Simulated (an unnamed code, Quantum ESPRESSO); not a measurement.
# Tuning the work function of Fe(100), part 3 of 9

Which overlayers raise and which lower the work function of Fe(100), and does electronegativity predict it?

Quantum ESPRESSO 7.5; plane-wave DFT, PBE, GBRV ultrasoft pseudopotentials; geometry by the unnamed code with PAW datasets.

So far. Step 3 (Self-consistent run, clean face): The run needed 26 iterations to bring the estimated error under 1e-07 Ry; the largest force on any atom, held or free, is 0.46 eV/Å. The cell keeps a moment of 13.6 μB. Step 3 (Self-consistent run, clean face): Inside the slab this potential holds the local part of the pseudopotentials, which can be repulsive at the nuclei; only its value in the vacuum has a meaning of its own.

### Step 4. Projected density of states, clean face

projwfc.x splits the states by atom and orbital; the spilling says how much the atomic basis misses.

clean.pdos.in reads:

```
&projwfc
  prefix = 'clean.esm'
  outdir = './out'
  filpdos = 'clean.pdos'
  Emin = -11.866
  Emax = 0.134
  DeltaE = 0.1
  ngauss = 0
  degauss = 0.01
/
```

Run with:

```console
$ OMP_NUM_THREADS=1 mpirun -n 4 projwfc.x -in clean.pdos.in > clean.pdos.out
```

Numbers of over 12 decimals in the logs are rounded to 6 here.

The program printed:

```text
[banner, memory and clock lines left out]
Program PROJWFC v.7.5 starts

          URL

     ./out/clean.esm.save/

     IMPORTANT: XC functional enforced from input :
     Exchange-correlation= PBE
                           (   1   4   3   4   0   0   0)
     Any further DFT definition will be discarded
     Please, verify this is what you really want

     Check: negative core charge=   -0.000032

     negative rho (up, down):  3.779E-04 8.324E-04

     Gaussian broadening (read from input): ngauss,degauss=   0    0.010000

     Calling projwave ....
     one sub-group per band group will be used

     linear algebra parallelized on   4 procs

  Problem Sizes
  natomwfc =           65
  nx       =           33
  nbnd     =           48
  nkstot   =           30
  npwx     =         1324
  nkb      =           90

     Atomic states used for projection
     (read from pseudopotential files):

     state #   1: atom   1 (Fe ), wfc  1 (l=0 m= 1)
     state #   2: atom   1 (Fe ), wfc  2 (l=1 m= 1)
     state #   3: atom   1 (Fe ), wfc  2 (l=1 m= 2)
     state #   4: atom   1 (Fe ), wfc  2 (l=1 m= 3)
     state #   5: atom   1 (Fe ), wfc  3 (l=2 m= 1)
     state #   6: atom   1 (Fe ), wfc  3 (l=2 m= 2)
     state #   7: atom   1 (Fe ), wfc  3 (l=2 m= 3)
     state #   8: atom   1 (Fe ), wfc  3 (l=2 m= 4)
     state #   9: atom   1 (Fe ), wfc  3 (l=2 m= 5)
     state #  10: atom   1 (Fe ), wfc  4 (l=0 m= 1)
     state #  11: atom   1 (Fe ), wfc  5 (l=1 m= 1)
     state #  12: atom   1 (Fe ), wfc  5 (l=1 m= 2)
     state #  13: atom   1 (Fe ), wfc  5 (l=1 m= 3)
     state #  14: atom   2 (Fe ), wfc  1 (l=0 m= 1)
     state #  15: atom   2 (Fe ), wfc  2 (l=1 m= 1)
     state #  16: atom   2 (Fe ), wfc  2 (l=1 m= 2)
     state #  17: atom   2 (Fe ), wfc  2 (l=1 m= 3)
     state #  18: atom   2 (Fe ), wfc  3 (l=2 m= 1)
     state #  19: atom   2 (Fe ), wfc  3 (l=2 m= 2)
     state #  20: atom   2 (Fe ), wfc  3 (l=2 m= 3)
     state #  21: atom   2 (Fe ), wfc  3 (l=2 m= 4)
     state #  22: atom   2 (Fe ), wfc  3 (l=2 m= 5)
     state #  23: atom   2 (Fe ), wfc  4 (l=0 m= 1)
     state #  24: atom   2 (Fe ), wfc  5 (l=1 m= 1)
     state #  25: atom   2 (Fe ), wfc  5 (l=1 m= 2)
     state #  26: atom   2 (Fe ), wfc  5 (l=1 m= 3)
     state #  27: atom   3 (Fe ), wfc  1 (l=0 m= 1)
     state #  28: atom   3 (Fe ), wfc  2 (l=1 m= 1)
     state #  29: atom   3 (Fe ), wfc  2 (l=1 m= 2)
     state #  30: atom   3 (Fe ), wfc  2 (l=1 m= 3)
     state #  31: atom   3 (Fe ), wfc  3 (l=2 m= 1)
     state #  32: atom   3 (Fe ), wfc  3 (l=2 m= 2)
     state #  33: atom   3 (Fe ), wfc  3 (l=2 m= 3)
     state #  34: atom   3 (Fe ), wfc  3 (l=2 m= 4)
     state #  35: atom   3 (Fe ), wfc  3 (l=2 m= 5)
     state #  36: atom   3 (Fe ), wfc  4 (l=0 m= 1)
     state #  37: atom   3 (Fe ), wfc  5 (l=1 m= 1)
     state #  38: atom   3 (Fe ), wfc  5 (l=1 m= 2)
     state #  39: atom   3 (Fe ), wfc  5 (l=1 m= 3)
     state #  40: atom   4 (Fe ), wfc  1 (l=0 m= 1)
     state #  41: atom   4 (Fe ), wfc  2 (l=1 m= 1)
     state #  42: atom   4 (Fe ), wfc  2 (l=1 m= 2)
     state #  43: atom   4 (Fe ), wfc  2 (l=1 m= 3)
     state #  44: atom   4 (Fe ), wfc  3 (l=2 m= 1)
     state #  45: atom   4 (Fe ), wfc  3 (l=2 m= 2)
     state #  46: atom   4 (Fe ), wfc  3 (l=2 m= 3)
     state #  47: atom   4 (Fe ), wfc  3 (l=2 m= 4)
     state #  48: atom   4 (Fe ), wfc  3 (l=2 m= 5)
     state #  49: atom   4 (Fe ), wfc  4 (l=0 m= 1)
     state #  50: atom   4 (Fe ), wfc  5 (l=1 m= 1)
     state #  51: atom   4 (Fe ), wfc  5 (l=1 m= 2)
     state #  52: atom   4 (Fe ), wfc  5 (l=1 m= 3)
     state #  53: atom   5 (Fe ), wfc  1 (l=0 m= 1)
     state #  54: atom   5 (Fe ), wfc  2 (l=1 m= 1)
     state #  55: atom   5 (Fe ), wfc  2 (l=1 m= 2)
     state #  56: atom   5 (Fe ), wfc  2 (l=1 m= 3)
     state #  57: atom   5 (Fe ), wfc  3 (l=2 m= 1)
     state #  58: atom   5 (Fe ), wfc  3 (l=2 m= 2)
     state #  59: atom   5 (Fe ), wfc  3 (l=2 m= 3)
     state #  60: atom   5 (Fe ), wfc  3 (l=2 m= 4)
     state #  61: atom   5 (Fe ), wfc  3 (l=2 m= 5)
     state #  62: atom   5 (Fe ), wfc  4 (l=0 m= 1)
     state #  63: atom   5 (Fe ), wfc  5 (l=1 m= 1)
     state #  64: atom   5 (Fe ), wfc  5 (l=1 m= 2)
     state #  65: atom   5 (Fe ), wfc  5 (l=1 m= 3)

[... projections of each state ...]
Lowdin Charges:

     Atom #   1: total charge =  15.7804, s =  2.5076, p =  6.9419, d =  6.3309,
                 spin up      =   9.4738, s =  1.2598,
                 spin up      =   9.4738, p =  3.4779, pz=  1.1317, px=  1.1731, py=  1.1731,
                 spin up      =   9.4738, d =  4.7361, dz2=  0.9607, dxz=  0.9507, dyz=  0.9507, dx2-y2=  0.9350, dxy=  0.9390,
                 spin down    =   6.3065, s =  1.2478,
                 spin down    =   6.3065, p =  3.4640, pz=  1.0998, px=  1.1821, py=  1.1821,
                 spin down    =   6.3065, d =  1.5948, dz2=  0.2713, dxz=  0.3186, dyz=  0.3186, dx2-y2=  0.2964, dxy=  0.3898,
                 polarization =   3.1673, s =  0.0121, p =  0.0139, d =  3.1413,
     Atom #   2: total charge =  16.0545, s =  2.4188, p =  7.2465, d =  6.3892,
                 spin up      =   9.2405, s =  1.1944,
                 spin up      =   9.2405, p =  3.5511, pz=  1.1924, px=  1.1793, py=  1.1793,
                 spin up      =   9.2405, d =  4.4950, dz2=  0.9063, dxz=  0.8900, dyz=  0.8900, dx2-y2=  0.9053, dxy=  0.9035,
                 spin down    =   6.8140, s =  1.2244,
                 spin down    =   6.8140, p =  3.6955, pz=  1.2398, px=  1.2278, py=  1.2278,
                 spin down    =   6.8140, d =  1.8942, dz2=  0.2766, dxz=  0.4614, dyz=  0.4614, dx2-y2=  0.2520, dxy=  0.4428,
                 polarization =   2.4265, s = -0.0299, p = -0.1444, d =  2.6008,
     Atom #   3: total charge =  15.9457, s =  2.4068, p =  7.1910, d =  6.3479,
                 spin up      =   9.2629, s =  1.1942,
                 spin up      =   9.2629, p =  3.5250, pz=  1.1763, px=  1.1744, py=  1.1744,
                 spin up      =   9.2629, d =  4.5437, dz2=  0.9379, dxz=  0.8975, dyz=  0.8975, dx2-y2=  0.9202, dxy=  0.8906,
                 spin down    =   6.6828, s =  1.2127,
                 spin down    =   6.6828, p =  3.6660, pz=  1.2256, px=  1.2202, py=  1.2202,
                 spin down    =   6.6828, d =  1.8041, dz2=  0.2516, dxz=  0.4274, dyz=  0.4274, dx2-y2=  0.2922, dxy=  0.4054,
                 polarization =   2.5801, s = -0.0185, p = -0.1409, d =  2.7396,
     Atom #   4: total charge =  16.0665, s =  2.4150, p =  7.2485, d =  6.4030,
                 spin up      =   9.2189, s =  1.1929,
                 spin up      =   9.2189, p =  3.5555, pz=  1.1936, px=  1.1809, py=  1.1809,
                 spin up      =   9.2189, d =  4.4706, dz2=  0.9033, dxz=  0.8822, dyz=  0.8822, dx2-y2=  0.9021, dxy=  0.9008,
                 spin down    =   6.8475, s =  1.2221,
                 spin down    =   6.8475, p =  3.6930, pz=  1.2379, px=  1.2276, py=  1.2276,
                 spin down    =   6.8475, d =  1.9324, dz2=  0.2780, dxz=  0.4749, dyz=  0.4749, dx2-y2=  0.2528, dxy=  0.4519,
                 polarization =   2.3714, s = -0.0292, p = -0.1375, d =  2.5381,
     Atom #   5: total charge =  15.7761, s =  2.4971, p =  6.9459, d =  6.3331,
                 spin up      =   9.4604, s =  1.2539,
                 spin up      =   9.4604, p =  3.4829, pz=  1.1349, px=  1.1740, py=  1.1740,
                 spin up      =   9.4604, d =  4.7236, dz2=  0.9586, dxz=  0.9503, dyz=  0.9503, dx2-y2=  0.9339, dxy=  0.9305,
                 spin down    =   6.3157, s =  1.2432,
                 spin down    =   6.3157, p =  3.4630, pz=  1.0995, px=  1.1817, py=  1.1817,
                 spin down    =   6.3157, d =  1.6095, dz2=  0.2782, dxz=  0.3086, dyz=  0.3086, dx2-y2=  0.2852, dxy=  0.4288,
                 polarization =   3.1448, s =  0.0108, p =  0.0199, d =  3.1141,
     Spilling Parameter:   0.0047

Note: The following floating-point exceptions are signalling: IEEE_DIVIDE_BY_ZERO IEEE_UNDERFLOW_FLAG
Note: The following floating-point exceptions are signalling: IEEE_DIVIDE_BY_ZERO IEEE_UNDERFLOW_FLAG
Note: The following floating-point exceptions are signalling: IEEE_DIVIDE_BY_ZERO IEEE_UNDERFLOW_FLAG
Note: The following floating-point exceptions are signalling: IEEE_DIVIDE_BY_ZERO IEEE_UNDERFLOW_FLAG
```

Read from the output:

| Item | Value |
| --- | --- |
| spilling of the projection | 0.0047 |

Projected DOS an atom, spin up over height of the atomic layer and energy from the Fermi level. Columns are the atomic layers from the bottom up.

Ten even steps from '_' (0.01 states/eV) to '@' (2.25 states/eV), each cell a mean:
```
__________
__________
__________
__......__
..----==..
::%%##%%--
==@@%%@@==
**==----++
**::==..**
@@------@@
##==++==##
**====++**
====----==
::--------
__..::....
__________
__________
__________
__________
__________
__________
__________
```
Columns: height of the atomic layer (Å) from -2.83 to 2.83; rows upwards: energy from the Fermi level (eV) from -8.00 to 1.40.

Projected DOS an atom, spin dn over height of the atomic layer and energy from the Fermi level. Columns are the atomic layers from the bottom up.

Ten even steps from '0' (0.00 states/eV) to '9' (1.75 states/eV), each cell a mean:
```
96459
72317
91219
63126
44443
56765
46565
23232
23332
23232
11211
01110
01010
00000
00000
00000
00000
00000
00000
00000
00000
00000
```
Columns: height of the atomic layer (Å) from -2.83 to 2.83; rows upwards: energy from the Fermi level (eV) from -8.00 to 1.40.

The atomic orbitals miss 0.5 % of the occupied states; for empty states the projections can miss much more.

### Step 5. Geometry from the unnamed code, O overlayer

Level of this step: plane-wave DFT, PBE, unnamed-code PAW (unnamed code).

System of this step: Fe(100), 5 layers, one monolayer of O on hollow sites. The cell holds 6 atoms: 5 Fe and 1 O. Its edges and angles: a = 2.870 Å, b = 2.870 Å, c = 24.740 Å, α = 90.0°, β = 90.0°, γ = 90.0°. It derives from Fe. Vacuum lies along c.

input.yaml reads:

```yaml
crystal:
  lattice:
    - [2.87, 0.0, 0.0]
    - [0.0, 2.87, 0.0]
    - [0.0, 0.0, 24.74]
  atoms:
    - { symbol: Fe, position: [0.0, 0.0, 0.3354890865], spin: 2.5 }
    - { symbol: Fe, position: [0.5, 0.5, 0.3934923201], spin: 2.5 }
    - { symbol: Fe, position: [0.0, 0.0, 0.4514955538], spin: 2.5 }
    - { symbol: Fe, position: [0.5, 0.5, 0.5094987874], spin: 2.5 }
    - { symbol: Fe, position: [0.0, 0.0, 0.567502021], spin: 2.5 }
    - { symbol: O, position: [0.5, 0.5, 0.5960835401] }
magnetization:
  spin_polarized: true
kpoints:
  mp_grid: { grid: [8, 8, 1] }
hamiltonian:
  xc: pbe
scf:
  occupations: { method: fermi_dirac, width: 0.1 }
  convergence: { dr2_threshold: 1.0e-08 }
efield:
  axis: 3
  dipole_correction: true
  ramp_position: 0.97
  ramp_width: 0.04
relax:
  f_tol: 0.01
  constraints: [{ sites: [0, 1, 2] }]
output:
  write_potential: true
  write_density: true
  volumetric_format: npy
```

Run with:

```console
$ dft run input.yaml --threads 4 --pin off --max-ram 8192MiB --backend cpu --events-out ev --progress --plain --runs-dir out
```

The program printed:

```text
[...]
Crystal: 6 atoms, lattice volume = 203.781 Å³
Basis set: ecut = 420 eV, 3991 PW (Γ), exchange–correlation on 40×40×360 points (8 copies of the dense FFT grid, shifted against one another)
Bands: 60, of which v1, the nominal top of the filled ones, is band 43 counted from 1 (42 counted from 0)
[...]
F+E_penalty+E_count = -22967.76443558 eV   max|allowed force component| = 1.578e-3 eV/Å
  atoms:
    - { symbol: Fe, position: [0.0, 0.0, 0.335489] }
    - { symbol: Fe, position: [0.5, 0.5, 0.3934923201] }
    - { symbol: Fe, position: [0.0, 0.0, 0.451496] }
    - { symbol: Fe, position: [0.5, 0.5, 0.508041] }
    - { symbol: Fe, position: [0, 0.0, 0.573009] }
    - { symbol: O, position: [0.5, 0.5, 0.590273] }
[key lines of the parts left out:]
SCF converged after 10 iterations
Magnetization: 13.9514 μB (49.9757 up, 36.0243 down)
Free energy (F): -22967.764436 eV
Fermi energy:    2.828386 eV
Dipole field:    D = -0.020607 V/Å  (p = -0.023207 e·Å, saw-weighted, corrected)
Work function:   Φ+ = 4.3515 eV   Φ− = 3.8417 eV
```

The job ended after 61 s (4 threads; peak memory 0.71 GiB).

Relaxation path:

```
step  energy less that of the first step (eV)  largest force component (eV/Å)
   1                                   0.0000                          1.9105
   2                                  -0.1625                          0.9980
   3                                  -0.2361                          0.1289
   4                                  -0.2373                          0.0232
   5                                  -0.2373                          0.0016
```

Forces are held to the 8 operations that the run works with; a distortion that breaks them can't arise in this run.

The atoms that moved most (Å):

```
atom     dx     dy      dz  length
  O6  0.000  0.000  -0.144   0.144
 Fe5  0.000  0.000   0.136   0.136
 Fe4  0.000  0.000  -0.036   0.036
```

The relaxation lowers the energy by 40 meV an atom. Held were the atoms numbered 1, 2 and 3; the forces quoted are those on the free ones.

Read from the output:

- free energy: -22967.7644 eV
- energy at zero smearing: -22967.6820 eV
- smearing term TS: 0.1648 eV
- Fermi energy: 2.828 eV
- magnetization: 13.95 μB
- absolute magnetization: 14.53 μB
- site moments: 2.964, 2.412, 2.524, 2.462, 3.050, 0.2196 μB
- work function of the upper face: 4.352 eV
- work function of the lower face: 3.842 eV
- dipole along the normal: -0.02321 e·Å

(Continued in part 4 of 9.)

[Logs are printed without paths, hosts, clocks, repeated set-up lines and the standing remarks that a program may print on its own settings, such as how far it seeks lower states.]

[Hosts, paths, dates, database ids (printed as entryN), source tags and the programs' standing remarks are cut or masked in the printed files.]

[Maps of the electrostatic potential energy from the unnamed code leave out the sawtooth potential of an applied field or a dipole correction, so their vacuum need not be flat; planar profiles and work functions include it.]
